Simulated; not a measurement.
**RbVCl$_{3}$: reading a single point**

```
Rb Cl V
1.0
     4.82466    0.00000    0.00000
     0.00000    4.82466    0.00000
     0.00000    0.00000    4.82466
Rb Cl V
1 3 1
Direct
  0.00000 0.00000 0.00000
  0.50000 0.50000 0.00000
  0.00000 0.50000 0.50000
  0.50000 0.00000 0.50000
  0.50000 0.50000 0.50000
```

Method: PBE, with U_eff = 4.09 eV on V d (all-electron-ortho-atomic projectors), spin-orbit coupling; PAW, plane waves to 420 eV, 5×5×5 Γ-centred mesh, methfessel-paxton occupations (width 0.0982 eV), atoms fixed.

The state carries no moments; the state need not be the lowest.

Q: Is there a gap?

A: It is a metal, with about 2 states/eV a cell as the mean within 0.25 eV of the Fermi level, mostly V d (87 %).

Q: What does the stress say?

A: The pressure is 6.1 GPa (compression positive), so with the atoms held at these fractions the cell would first expand. The principal stresses 5.5, 5.5, 7.3 GPa differ, so its shape would change too.

Q: How is the charge shared?

A: Bader charges in e: Rb +0.85, V +1.43, Cl -0.76. In the mean V gives up most and Cl takes most.

Origin: a known structure type with other elements, at an estimated volume, so it need not be a known compound. Caveats: started without moments under time reversal, so no moment could form.

Run time: the run behind this (5 atoms in its input) needed 3 min (wall time) on 2 threads (processor not recorded). The program was a development build.
